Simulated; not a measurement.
Computed with an electronic-structure code, DFT PBE, scalar-relativistic, plane waves, PAW. All cells share a 420 eV cutoff and Γ-centred k meshes spaced at most about 0.3 Å⁻¹ (about 0.25 or finer for metals, 2π included). No spin polarisation in the final relaxations.

Each of these unrelaxed guesses is relaxed in cell and atoms within its symmetry. A guess keeps its type if space group and coordination stay and the shape of the cell changes little (axis ratios within about 15 %, angles within 6°); the volume may change.

1. Zn2Si2N

Space group P-6m2 (No. 187). a = 4.095 Å, b = 4.095 Å, c = 5.498 Å, α = 90.00°, β = 90.00°, γ = 120.00°
```tsv
atom	site	symmetry	x	y	z
Zn	2h	3m.	0.3333	0.6667	0.3043
Si	1b	-6m2	0.0000	0.0000	0.5000
Si	1c	-6m2	0.3333	0.6667	0.0000
N	1a	-6m2	0.0000	0.0000	0.0000
```

2. ScAl3N4

Space group P-4m2 (No. 115). a = 3.351 Å, b = 3.351 Å, c = 9.479 Å, α = 90.00°, β = 90.00°, γ = 90.00°
```csv
atom,site,symmetry,x,y,z
Sc,1d,-4m2,0.0000,0.0000,0.5000
Al,1a,-4m2,0.0000,0.0000,0.0000
Al,2f,2mm.,0.5000,0.5000,0.2500
N,2g,2mm.,0.5000,0.0000,0.1250
N,2g,2mm.,0.0000,0.5000,0.3750
```

3. Sn3GeO4

Space group P4mm (No. 99). a = 3.799 Å, b = 3.799 Å, c = 9.683 Å, α = 90.00°, β = 90.00°, γ = 90.00°
```csv
atom,site,symmetry,x,y,z
Sn,1b,4mm,0.5000,0.5000,0.1184
Sn,1b,4mm,0.5000,0.5000,0.6185
Sn,1a,4mm,0.0000,0.0000,0.8815
Ge,1a,4mm,0.0000,0.0000,0.3815
O,2c,2mm.,0.0000,0.5000,0.0000
O,2c,2mm.,0.0000,0.5000,0.5000
```

4. Zn2Si2N

Space group P4/mmm (No. 123). a = 4.237 Å, b = 4.237 Å, c = 4.134 Å, α = 90.00°, β = 90.00°, γ = 90.00°
| atom | site | symmetry | x | y | z |
| --- | --- | --- | --- | --- | --- |
| Zn | 1b | 4/mmm | 0.0000 | 0.0000 | 0.5000 |
| Zn | 1a | 4/mmm | 0.0000 | 0.0000 | 0.0000 |
| Si | 2e | mmm. | 0.5000 | 0.0000 | 0.5000 |
| N | 1d | 4/mmm | 0.5000 | 0.5000 | 0.5000 |

5. Sc3B2N

Space group I4/mmm (No. 139). a = 3.727 Å, b = 3.727 Å, c = 9.449 Å, α = 90.00°, β = 90.00°, γ = 90.00°
```tsv
atom	site	symmetry	x	y	z
Sc	4d	-4m2	0.0000	0.5000	0.2500
Sc	2b	4/mmm	0.5000	0.5000	0.0000
B	4e	4mm	0.5000	0.5000	0.1907
N	2a	4/mmm	0.0000	0.0000	0.0000
```

Task: Which guesses survive the relaxation?

Result: Guesses 2, 3 and 4 keep their type.

```tsv
guess	kept	start group	end group	V start (Å³/atom)	V end	b/a and c/a, end over start	nearest neighbours start	nearest neighbours end
1	no	P-6m2	P-6m2	16.0	15.0	1.00, 2.42	N 3, Si 2/8, Zn 1	N 3, Si 3/12, Zn 10
2	yes	P-4m2	P-4m2	13.3	11.6	1.00, 1.01	Al 4, N 4, Sc 4	Al 4, N 4, Sc 4
3	yes	P4mm	P4mm	17.5	18.0	1.00, 1.02	Ge 4, O 4, Sn 4	Ge 4, O 4, Sn 4
4	yes	P4/mmm	P4/mmm	14.8	18.9	1.00, 1.09	N 4, Si 4, Zn 2/6	N 4, Si 4, Zn 2/6
5	no	I4/mmm	I4/mmm	10.9	15.9	1.00, 0.58	B 5, N 14, Sc 2/4	B 1, N 2, Sc 2/4
```

Neighbours count within 15 % of an atom's shortest distance; end groups are read at 0.02 Å (0.05 Å in metals).

Weakly bound directions are ill-defined at this level, which has no dispersion term (Sn3GeO4 P4mm). Cells relaxed within their symmetry can be saddle points.

In counts of neighbours, a slash parts the counts of unlike sites.

Cost: 5 of the runs behind this (PBE cell relaxation; inputs of 5 to 8 atoms) took 17 s to 2.9 min of wall time each (median 33 s), on one thread of Arm Neoverse V2 or Intel Xeon 6975P-C (Granite Rapids). Launch command: `dft run input.yaml --threads 1 --pin off --max-ram 2560MiB --backend cpu --events-out ev --progress --plain --runs-dir out`. The hosts were shared, so the times are rough. The program was a development build.
